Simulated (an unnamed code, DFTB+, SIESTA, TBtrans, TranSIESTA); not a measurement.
# Green-function transport: Ag chain with one S atom in line (relaxed at zero bias, lead layers held)

Which level of theory is enough for the transmission of Ag chain with one S atom in line (relaxed at zero bias, lead layers held)? The current runs along the third cell vector; the first and last atoms are layers of the leads.

Program: SIESTA 5.4.2, the unnamed code, TranSIESTA 5.4.2, TBtrans 5.4.2 and DFTB+ 25.1. Level of theory: PBE, numerical atomic orbitals (DZP), PseudoDojo norm-conserving files converted to PSML; other levels are named step by step, in the first sound run; inputs show where later runs differ. Results are calculated unless marked as measured.

Report form: the programs' logs are mostly left out.

## Step 1: Starting point

The cell holds 11 atoms: 10 Ag and 1 S. Cell: a = 9.000 Å, b = 9.000 Å, c = 28.483 Å, α = 90.0°, β = 90.0°, γ = 90.0°. Regions: left electrode layer, 3 atoms (3 Ag); scattering region, 5 atoms (4 Ag and 1 S); right electrode layer, 3 atoms (3 Ag). Vacuum lies along a and b. The structure's axis is c.

## Step 2: Relaxation with the leads held

The cell was put together by a script, and a conductance hangs on how the channel binds, so the channel relaxes first, in a cell of fixed length. The input lists the atoms that are held; the electrode layers are among them, since they must match the electrode run.

Input file RELAX.fdf:

```
SystemLabel RELAX
NumberOfAtoms 11
NumberOfSpecies 2
%block ChemicalSpeciesLabel
  1 47 Ag
  2 16 S
%endblock ChemicalSpeciesLabel
LatticeConstant 1.0 Ang
%block LatticeVectors
  9.000000 0.000000 0.000000
  0.000000 9.000000 0.000000
  0.000000 0.000000 28.483000
%endblock LatticeVectors
AtomicCoordinatesFormat Ang
%block AtomicCoordinatesAndAtomicSpecies
  4.500000 4.500000 1.330000 1
  4.500000 4.500000 3.990000 1
  4.500000 4.500000 6.650000 1
  4.500000 4.500000 9.310000 1
  4.500000 4.500000 11.970000 1
  4.500000 4.500000 14.241500 2
  4.500000 4.500000 16.513000 1
  4.500000 4.500000 19.173000 1
  4.500000 4.500000 21.833000 1
  4.500000 4.500000 24.493000 1
  4.500000 4.500000 27.153000 1
%endblock AtomicCoordinatesAndAtomicSpecies
XC.Functional GGA
XC.Authors PBE
PAO.BasisSize DZP
PAO.EnergyShift 0.01 Ry
PAO.SplitNorm 0.15
Mesh.Cutoff 300 Ry
ElectronicTemperature 800 K
Spin non-polarized
MaxSCFIterations 100
SCF.MustConverge false
SCF.DM.Tolerance 0.0002
SCF.H.Tolerance 0.002 eV
SCF.Mixer.Method Pulay
SCF.Mixer.Weight 0.1
SCF.Mixer.History 10
WriteMullikenPop 1
%block kgrid.MonkhorstPack
  1 0 0 0.0
  0 1 0 0.0
  0 0 4 0.0
%endblock kgrid.MonkhorstPack
Diag.ParallelOverK true
MD.TypeOfRun Broyden
MD.Steps 40
MD.MaxForceTol 0.05 eV/Ang
MD.MaxDispl 0.15 Ang
Geometry.Must.Converge false
WriteForces true
WriteMDXmol true
%block Geometry.Constraints
  atom [1 -- 3]
  atom [9 -- 11]
%endblock Geometry.Constraints
```

Command:

```sh
$ OMP_NUM_THREADS=1 siesta RELAX.fdf > relax.out
```

Relaxation path:

```csv
step,energy less that of the first step (eV)
1,0.0000
2,-0.0074
3,-0.0208
4,-0.0250
```

The atoms that moved most (Å):

```csv
atom,dx,dy,dz,length
Ag5,0.000,0.000,-0.047,0.047
Ag7,0.000,0.000,0.047,0.047
Ag8,0.000,0.000,0.041,0.041
Ag4,0.000,0.000,-0.041,0.041
```

The relaxed structure:

```cif
data_structure
_symmetry_space_group_name_H-M 'P 1'
_symmetry_Int_Tables_number 1
_cell_length_a 9.0000
_cell_length_b 9.0000
_cell_length_c 28.4830
_cell_angle_alpha 90.000
_cell_angle_beta 90.000
_cell_angle_gamma 90.000
_cell_volume 2307.12
loop_
_atom_site_label
_atom_site_type_symbol
_atom_site_fract_x
_atom_site_fract_y
_atom_site_fract_z
_atom_site_occupancy
Ag1 Ag 0.50000 0.50000 0.04669 1
Ag2 Ag 0.50000 0.50000 0.14008 1
Ag3 Ag 0.50000 0.50000 0.23347 1
Ag4 Ag 0.50000 0.50000 0.32543 1
Ag5 Ag 0.50000 0.50000 0.41860 1
S6 S 0.50000 0.50000 0.50000 1
Ag7 Ag 0.50000 0.50000 0.58140 1
Ag8 Ag 0.50000 0.50000 0.67457 1
Ag9 Ag 0.50000 0.50000 0.76653 1
Ag10 Ag 0.50000 0.50000 0.85992 1
Ag11 Ag 0.50000 0.50000 0.95331 1
```

This step gave:

```yaml
free_energy: -42447.1296 eV
fermi_energy: -4.316 eV
orbitals: 203
largest_force_component_on_a_free_atom: 0.007381 eV/Å
geometry_steps: 5
```

The path lists 4 of the run's 5 geometries; the energy of the last one is missing from the table. From the first geometry to the last the energy changes by -0.0255 eV.

## Step 3: The same cell by plane waves

This step: PBE, plane waves with PAW; transmission by layers (unnamed code).

Plane waves have no basis tied to the atoms, so this run checks the orbital bases from outside. It uses PAW potentials and a periodic cell whose end atoms stand for the leads. Level: PBE, plane waves with PAW; transmission by layers.

Input file input.yaml:

```yaml
crystal:
  lattice:
    - [9.0, 0.0, 0.0]
    - [0.0, 9.0, 0.0]
    - [0.0, 0.0, 28.483]
  atoms:
    - { symbol: Ag, position: [0.5000000001, 0.5000000001, 0.0466945196] }
    - { symbol: Ag, position: [0.5000000001, 0.5000000001, 0.1400835586] }
    - { symbol: Ag, position: [0.5000000001, 0.5000000001, 0.2334725977] }
    - { symbol: Ag, position: [0.5000000001, 0.5000000001, 0.3254277422] }
    - { symbol: Ag, position: [0.5000000001, 0.5, 0.4186034894] }
    - { symbol: S, position: [0.5000000001, 0.5000000001, 0.5000000003] }
    - { symbol: Ag, position: [0.5000000001, 0.5, 0.58139651] }
    - { symbol: Ag, position: [0.5000000001, 0.5000000001, 0.6745722609] }
    - { symbol: Ag, position: [0.5000000001, 0.5000000001, 0.7665274025] }
    - { symbol: Ag, position: [0.5000000001, 0.5000000001, 0.8599164415] }
    - { symbol: Ag, position: [0.5000000001, 0.5000000001, 0.9533054806] }
kpoints:
  mp_grid: { grid: [1, 1, 3] }
hamiltonian:
  xc: pbe
scf:
  occupations: { method: fermi_dirac, width: 0.05 }
output:
  transmission:
    leads: [[0, 1]]
    e_range: [-2.0, 2.0]
    de: 0.05
    kmesh: [1, 1]
    reduced_basis: true
  write_potential: true
  write_density: true
  volumetric_format: npy
```

Command:

```sh
$ dft run input.yaml --threads 1 --pin off --max-ram 4096MiB --backend cpu --events-out ev --progress --plain --runs-dir out
```

Run time: 4.1 min. Hardware: 1 thread; peak memory 2.2 GiB.

Numbers from this step:

- free energy: -76793.1912 eV
- transmission at the Fermi level: 0.3267

One spin. Transmission against energy, zero at the Fermi level:

```csv
energy (eV),transmission
-2.00,0.657
-1.90,0.429
-1.80,0.216
-1.70,0
-1.55,0
-1.45,0
-1.35,0
-1.25,0
-1.15,0
-1.05,0.155
-0.95,0.205
-0.90,0.202
-0.80,0.183
-0.70,0.178
-0.60,0.191
-0.50,0.218
-0.40,0.252
-0.25,0.299
-0.15,0.318
-0.05,0.326
0.00,0.327
0.05,0.326
0.15,0.321
0.25,0.315
0.40,0.306
0.50,0.301
0.60,0.299
0.70,0.297
0.80,0.297
0.90,0.298
1.05,0.299
1.15,0.300
1.25,0.301
1.35,0.301
1.45,0.300
1.55,0.300
1.70,0.298
1.80,0.296
1.90,0.293
2.00,0.291
```

One spin. Table of open channels of the lead by energy, zero at the Fermi level:

```csv
energy (eV),open channels of the lead
-2.00,3
-1.85,1
-1.70,0
-1.60,0
-1.45,0
-1.30,0
-1.15,0
-1.05,1
-0.90,1
-0.75,1
-0.60,1
-0.50,1
-0.35,1
-0.20,1
-0.05,1
0.00,1
0.05,1
0.20,1
0.35,1
0.50,1
0.60,1
0.75,1
0.90,1
1.05,1
1.15,1
1.30,1
1.45,1
1.60,1
1.70,1
1.85,1
2.00,1
```

The transmission at the Fermi level is 0.327.

At the Fermi level the transmission is 0.327.

## Step 4: One principal layer of the lead

This step: PBE, numerical atomic orbitals (DZP), PseudoDojo norm-conserving files converted to PSML; periodic bulk run (SIESTA 5.4.2).

System of this step: principal layer of the lead. The cell holds 3 atoms: 3 Ag. Cell: a = 9.000 Å, b = 9.000 Å, c = 7.980 Å, α = 90.0°, β = 90.0°, γ = 90.0°. Vacuum lies along a and b. The structure's axis is c.

The half-infinite leads enter through self-energies, which come from the Hamiltonian of one bulk principal layer. This run also gives the lead's Fermi level, to which the junction is matched.

Input file ELEC.fdf:

```
SystemLabel ELEC
NumberOfAtoms 3
NumberOfSpecies 2
%block ChemicalSpeciesLabel
  1 47 Ag
  2 16 S
%endblock ChemicalSpeciesLabel
LatticeConstant 1.0 Ang
%block LatticeVectors
  9.000000 0.000000 0.000000
  0.000000 9.000000 0.000000
  0.000000 0.000000 7.980000
%endblock LatticeVectors
AtomicCoordinatesFormat Ang
%block AtomicCoordinatesAndAtomicSpecies
  4.500000 4.500000 1.330000 1
  4.500000 4.500000 3.990000 1
  4.500000 4.500000 6.650000 1
%endblock AtomicCoordinatesAndAtomicSpecies
XC.Functional GGA
XC.Authors PBE
PAO.BasisSize DZP
PAO.EnergyShift 0.01 Ry
PAO.SplitNorm 0.15
Mesh.Cutoff 300 Ry
ElectronicTemperature 300 K
Spin non-polarized
MaxSCFIterations 200
SCF.MustConverge true
SCF.DM.Tolerance 0.0001
SCF.H.Tolerance 0.001 eV
SCF.Mixer.Method Pulay
SCF.Mixer.Weight 0.1
SCF.Mixer.History 10
WriteMullikenPop 1
%block kgrid.MonkhorstPack
  1 0 0 0.0
  0 1 0 0.0
  0 0 38 0.0
%endblock kgrid.MonkhorstPack
Diag.ParallelOverK true
TS.HS.Save true
TS.DE.Save true
```

Command:

```sh
$ OMP_NUM_THREADS=1 siesta ELEC.fdf > dzp.lead.out
```

This step gave:

```
free energy                                    : -12644.3608 eV
Fermi energy                                   : -4.135 eV
orbitals                                       : 57
largest coupling past the next principal layer : 0 eV
```

SIESTA lists orbital radii in bohr. The longest on the lead's atoms, 6.90 bohr, is 3.65 Å, so two such orbitals overlap up to 7.30 Å; the nearest atoms of layers two apart are 10.64 Å apart. The projectors of the pseudopotentials let the Hamiltonian reach a little farther than the overlap.

A principal layer may touch only the next one. The stored Hamiltonian has no element past the next layer.

## Step 5: The junction at zero bias, case PBE, DZP

This step: PBE, numerical atomic orbitals (DZP), PseudoDojo norm-conserving files converted to PSML; open system by non-equilibrium Green functions (TranSIESTA 5.4.2).

System of this step: Ag chain with one S atom in line as built, then relaxed. The cell holds 11 atoms: 10 Ag and 1 S. Its edges and angles: a = 9.000 Å, b = 9.000 Å, c = 28.483 Å, α = 90.0°, β = 90.0°, γ = 90.0°. Regions: left electrode layer, 3 atoms (3 Ag); scattering region, 5 atoms (4 Ag and 1 S); right electrode layer, 3 atoms (3 Ag). Vacuum lies along a and b. The structure's axis is c.

Now the junction itself. A periodic cycle gives a start, then the density is found from Green functions with open boundaries, summed on a complex contour that starts below the deepest valence shell.

Input file DEV.fdf:

```
SystemLabel DEV
NumberOfAtoms 11
NumberOfSpecies 2
%block ChemicalSpeciesLabel
  1 47 Ag
  2 16 S
%endblock ChemicalSpeciesLabel
LatticeConstant 1.0 Ang
%block LatticeVectors
  9.000000 0.000000 0.000000
  0.000000 9.000000 0.000000
  0.000000 0.000000 28.483000
%endblock LatticeVectors
AtomicCoordinatesFormat Ang
%block AtomicCoordinatesAndAtomicSpecies
  4.500000 4.500000 1.330000 1
  4.500000 4.500000 3.990000 1
  4.500000 4.500000 6.650000 1
  4.500000 4.500000 9.269158 1
  4.500000 4.500000 11.923083 1
  4.500000 4.500000 14.241500 2
  4.500000 4.500000 16.559917 1
  4.500000 4.500000 19.213842 1
  4.500000 4.500000 21.833000 1
  4.500000 4.500000 24.493000 1
  4.500000 4.500000 27.153000 1
%endblock AtomicCoordinatesAndAtomicSpecies
XC.Functional GGA
XC.Authors PBE
PAO.BasisSize DZP
PAO.EnergyShift 0.01 Ry
PAO.SplitNorm 0.15
Mesh.Cutoff 300 Ry
ElectronicTemperature 300 K
Spin non-polarized
MaxSCFIterations 200
SCF.MustConverge true
SCF.DM.Tolerance 0.002
SCF.H.Tolerance 0.03 eV
TS.SCF.DM.Tolerance 0.0001
TS.SCF.H.Tolerance 2.205e-04 Ry
SCF.Mixer.Method Pulay
SCF.Mixer.Weight 0.1
SCF.Mixer.History 10
WriteMullikenPop 1
%block kgrid.MonkhorstPack
  1 0 0 0.0
  0 1 0 0.0
  0 0 6 0.0
%endblock kgrid.MonkhorstPack
%block TS.Elecs
  Left
  Right
%endblock TS.Elecs
%block TS.Elec.Left
  HS ELEC.TSHS
  DM-init bulk
  chemical-potential Left
  semi-inf-direction -A3
  electrode-position 1
  bulk true
  Eta 0.0001 eV
  Out-of-core true
  tbt.Out-of-core false
%endblock TS.Elec.Left
%block TS.Elec.Right
  HS ELEC.TSHS
  DM-init bulk
  chemical-potential Right
  semi-inf-direction +A3
  electrode-position end -1
  bulk true
  Eta 0.0001 eV
  Out-of-core true
  tbt.Out-of-core false
%endblock TS.Elec.Right
%block TS.ChemPots
  Left
  Right
%endblock TS.ChemPots
%block TS.ChemPot.Left
  mu V/2
  contour.eq
    begin
      C-Left
      T-Left
    end
%endblock TS.ChemPot.Left
%block TS.Contour.C-Left
  part circle
  from -110.0 eV + V/2 to -10 kT + V/2
  points 40
  method g-legendre
%endblock TS.Contour.C-Left
%block TS.Contour.T-Left
  part tail
  from prev to inf
  points 10
  method g-fermi
%endblock TS.Contour.T-Left
%block TS.ChemPot.Right
  mu -V/2
  contour.eq
    begin
      C-Right
      T-Right
    end
%endblock TS.ChemPot.Right
%block TS.Contour.C-Right
  part circle
  from -110.0 eV - V/2 to -10 kT - V/2
  points 40
  method g-legendre
%endblock TS.Contour.C-Right
%block TS.Contour.T-Right
  part tail
  from prev to inf
  points 10
  method g-fermi
%endblock TS.Contour.T-Right
TS.Elecs.Neglect.Principal true
TS.Contours.Eq.Pole 2.5 eV
%block TS.Contours.nEq
  neq
%endblock TS.Contours.nEq
%block TS.Contour.nEq.neq
  part line
  from -|V|/2 - 5 kT to |V|/2 + 5 kT
  delta 0.02 eV
  method mid-rule
%endblock TS.Contour.nEq.neq
Diag.ParallelOverK true
SaveElectrostaticPotential true
DM.UseSaveDM true
SolutionMethod transiesta
TS.Voltage 0 eV
TS.SCF.dQ.Converge false
TS.Contours.nEq.Eta 0.005 eV
```

Command:

```sh
$ OMP_NUM_THREADS=1 siesta DEV.fdf > dzp.scf0.out
```

This step gave:

| Quantity | Value |
| --- | --- |
| orbitals | 203 |
| excess charge of the open region | 0.0823 e |

The open region is not held to a fixed charge; it ends 0.082 electron over neutrality, which can shift levels.

## Step 6: T(E) at 0 V, case PBE, DZP

This step: PBE, numerical atomic orbitals (DZP), PseudoDojo norm-conserving files converted to PSML; open system by non-equilibrium Green functions (TBtrans 5.4.2).

T(E) comes from the Green function of the saved Hamiltonian with both leads attached, energy by energy.

Input file TBT.fdf:

```
TS.Voltage 0 eV
%block TBT.k
  1 0 0 0.0
  0 1 0 0.0
  0 0 1 0.0
%endblock TBT.k
%block TBT.Contour.line
  from -2.0125 eV to 2.0125 eV
  delta 0.025 eV
  method mid-rule
%endblock TBT.Contour.line
TBT.T.Bulk true
TBT.DOS.Gf true
TBT.T.Eig 3
TBT.Elecs.Eta 0.0001 eV
TBT.DOS.A true
TBT.Current.Orb true
%include DEV.fdf
```

Command:

```sh
$ OMP_NUM_THREADS=1 tbtrans TBT.fdf > dzp.tbt0.out
```

This step gave:

```yaml
transmission_at_the_fermi_level: 0.3692
open_channels_of_the_lead: 0.9997
conductance: 0.3691 G₀
thermopower: 5.008 μV/K
```

One spin; set to 0 where a lead has no channel. Transmission against energy, zero at the Fermi level:

energy (eV), transmission and a bar:
```
   -2.000      0.646 ##########################
   -1.900      0.642 ##########################
   -1.800      0.668 ###########################
   -1.700      0.736 #############################
   -1.675      0.752 ##############################
   -1.600      0.453 ##################
   -1.500      0.352 ##############
   -1.400      0.000 
   -1.300      0.000 
   -1.200      0.000 
   -1.100      0.067 ###
   -1.000      0.101 ####
   -0.900      0.117 #####
   -0.800      0.158 ######
   -0.700      0.221 #########
   -0.600      0.294 ############
   -0.500      0.360 ##############
   -0.400      0.403 ################
   -0.300      0.419 #################
   -0.275      0.419 #################
   -0.200      0.413 ################
   -0.100      0.394 ################
    0.000      0.369 ###############
    0.100      0.344 ##############
    0.200      0.320 #############
    0.300      0.300 ############
    0.400      0.283 ###########
    0.500      0.270 ###########
    0.600      0.260 ##########
    0.700      0.252 ##########
    0.800      0.246 ##########
    0.900      0.242 ##########
    1.000      0.240 ##########
    1.100      0.239 ##########
    1.200      0.239 ##########
    1.300      0.240 ##########
    1.400      0.241 ##########
    1.500      0.243 ##########
    1.600      0.246 ##########
    1.700      0.248 ##########
    1.800      0.251 ##########
    1.900      0.254 ##########
    2.000      0.256 ##########
```

Mulliken DOS an atom, one spin over height of the atomic layer and energy from the Fermi level.

Ten even steps from '_' (0.00 states/eV) to '@' (2.68 states/eV), each cell a mean:
```
__________
__________
__________
__________
__________
__________
__________
__________
__________
__________
__________
..______..
..______..
::______::
::______::
..______..
__..__..__
__..__..__
__________
--______--
@@..__..@@
##..__..##
```
Columns: height of the atomic layer (Å) from 9.27 to 19.2 (not evenly spaced); rows upwards: energy from the Fermi level (eV) from -2 to 2.

One spin. Open channels of the lead against energy, zero at the Fermi level:

```csv
energy (eV),open channels of the lead
-2.000,3.00
-1.800,3.00
-1.600,0.999
-1.400,7.3e-8
-1.200,1.5e-8
-1.000,0.999
-0.800,0.999
-0.600,0.999
-0.400,1.000
-0.200,1.000
0.000,1.000
0.200,1.000
0.400,1.000
0.600,1.000
0.800,1.000
1.000,1.000
1.200,1.000
1.400,1.000
1.600,1.000
1.800,1.000
2.000,1.000
```

The density of states, device has structure finer than the step of the table below, so its rows give means over 0.1 eV, whole bins alone (the curve runs from -2 to 2 eV). Peaks (eV: height): -1.65: 7.33, -1.10: 4.45.

One spin; device region. Density of states, device against energy, zero at the Fermi level; means over each step:

```csv
energy (eV),"density of states, device (states/eV)"
-1.9,5.30
-1.8,5.92
-1.7,6.89
-1.6,3.50
-1.5,1.67
-1.4,0.00114
-1.3,4.7e-4
-1.2,0.00117
-1.1,1.91
-1.0,1.10
-0.9,1.02
-0.8,1.23
-0.7,1.47
-0.6,1.63
-0.5,1.67
-0.4,1.62
-0.3,1.50
-0.2,1.35
-0.1,1.20
0.0,1.07
0.1,0.924
0.2,0.814
0.3,0.723
0.4,0.649
0.5,0.589
0.6,0.541
0.7,0.502
0.8,0.472
0.9,0.448
1.0,0.430
1.1,0.416
1.2,0.406
1.3,0.399
1.4,0.394
1.5,0.392
1.6,0.390
1.7,0.390
1.8,0.391
1.9,0.393
```

The eigenchannel transmission by energy, zero at the Fermi level:

```csv
energy (eV),channel 1,channel 2,channel 3
-2.000,0.502,0.0721,0.0721
-1.900,0.474,0.0838,0.0838
-1.800,0.458,0.105,0.105
-1.700,0.454,0.141,0.141
-1.600,0.453,1.0e-7,1.0e-7
-1.500,0.352,8.5e-10,8.5e-10
-1.400,2.8e-8,1.1e-10,1.1e-10
-1.300,4.1e-9,2.8e-11,2.8e-11
-1.200,6.6e-9,1.0e-11,1.0e-11
-1.100,0.0669,4.6e-12,4.6e-12
-1.000,0.101,2.5e-12,2.5e-12
-0.900,0.117,1.5e-12,1.5e-12
-0.800,0.158,1.1e-12,1.1e-12
-0.700,0.221,8.3e-13,8.3e-13
-0.600,0.294,7.2e-13,7.2e-13
-0.500,0.360,7.0e-13,7.0e-13
-0.400,0.403,7.8e-13,7.8e-13
-0.300,0.419,1.1e-12,1.1e-12
-0.200,0.413,2.1e-12,2.1e-12
-0.100,0.394,1.1e-11,1.1e-11
0.000,0.369,2.5e-11,2.5e-11
0.100,0.344,1.5e-12,1.5e-12
0.200,0.320,6.4e-13,4.3e-13
0.300,0.300,6.3e-13,1.9e-13
0.400,0.283,6.3e-13,1.0e-13
0.500,0.270,6.2e-13,6.1e-14
0.600,0.260,6.2e-13,4.1e-14
0.700,0.252,6.1e-13,3.0e-14
0.800,0.246,6.0e-13,2.3e-14
0.900,0.242,6.0e-13,1.9e-14
1.000,0.240,5.9e-13,1.6e-14
1.100,0.239,5.8e-13,1.4e-14
1.200,0.239,5.8e-13,1.3e-14
1.300,0.240,5.7e-13,1.2e-14
1.400,0.241,5.7e-13,1.2e-14
1.500,0.243,5.6e-13,1.3e-14
1.600,0.246,5.5e-13,1.3e-14
1.700,0.248,5.5e-13,1.4e-14
1.800,0.251,5.4e-13,1.6e-14
1.900,0.254,5.3e-13,1.9e-14
2.000,0.256,5.3e-13,2.3e-14
```

The conductance is 0.369 G0. At the Fermi level one eigenchannel carries it, with T = 0.37. By hand: With G0 = 2e²/h = 77.48 µS, G = 0.369 × 77.48 µS = 28.6 µS, a resistance of 35.0 kΩ. Mott's formula S = −(π²k²T/3e) d ln T/dE has the factor 7.33 µV/K × eV at 300 K; T(−0.05 eV) = 0.3819 and T(+0.05 eV) = 0.3563 give a slope of -0.696 per eV and S ≈ 5.10 µV/K, against 5.01 from the full integral. The shot noise follows from the channels: F = ΣT(1 − T)/ΣT = 0.233 / 0.369 = 0.63.

## Step 7: Self-consistent junction, 0 V, case basis SZP

This step: PBE, numerical atomic orbitals (SZP), PseudoDojo norm-conserving files converted to PSML; open system by non-equilibrium Green functions (TranSIESTA 5.4.2).

Changed here: basis SZP. A smaller basis is cheaper as a rule and a larger one more complete; the conductance shows what that is worth. The electrode was run again at this level first.

Edit DEV.fdf of step 5 so:

```diff
@@ -29,3 +29,3 @@
 XC.Authors PBE
-PAO.BasisSize DZP
+PAO.BasisSize SZP
 PAO.EnergyShift 0.01 Ry
```

Command:

```sh
$ OMP_NUM_THREADS=1 siesta DEV.fdf > szp.scf0.out
```

Numbers from this step:

```yaml
orbitals: 139
excess_charge_of_the_open_region: 0.0605 e
```

The open region is not held to a fixed charge; it ends 0.060 electron over neutrality, which can shift levels.

## Step 8: T(E) at 0 V, case basis SZP

This step: PBE, numerical atomic orbitals (SZP), PseudoDojo norm-conserving files converted to PSML; open system by non-equilibrium Green functions (TBtrans 5.4.2).

TBT.fdf is that of step 6.

Command:

```sh
$ OMP_NUM_THREADS=1 tbtrans TBT.fdf > szp.tbt0.out
```

One spin; set to 0 where a lead has no channel. Transmission against energy, zero at the Fermi level:

```csv
energy (eV),transmission
-2.000,0.660
-1.800,0.546
-1.600,0.484
-1.400,0.479
-1.200,0.400
-1.000,0
-0.800,0.121
-0.600,0.244
-0.400,0.395
-0.225,0.444
-0.200,0.443
0.000,0.401
0.200,0.342
0.400,0.296
0.600,0.265
0.800,0.247
1.000,0.236
1.200,0.231
1.400,0.228
1.600,0.227
1.800,0.226
2.000,0.225
```

The conductance is 0.401 G0, 8.6 % over that of the case PBE, DZP. At the Fermi level one eigenchannel carries it, with T = 0.40.

[end of part 1 of 2]

[Logs are printed without paths, hosts, clocks, repeated set-up lines and the standing remarks that a program may print on its own settings, such as how far it seeks lower states.]

[Hosts, paths, dates, database ids (printed as entryN), source tags and the programs' standing remarks are cut or masked in the printed files.]
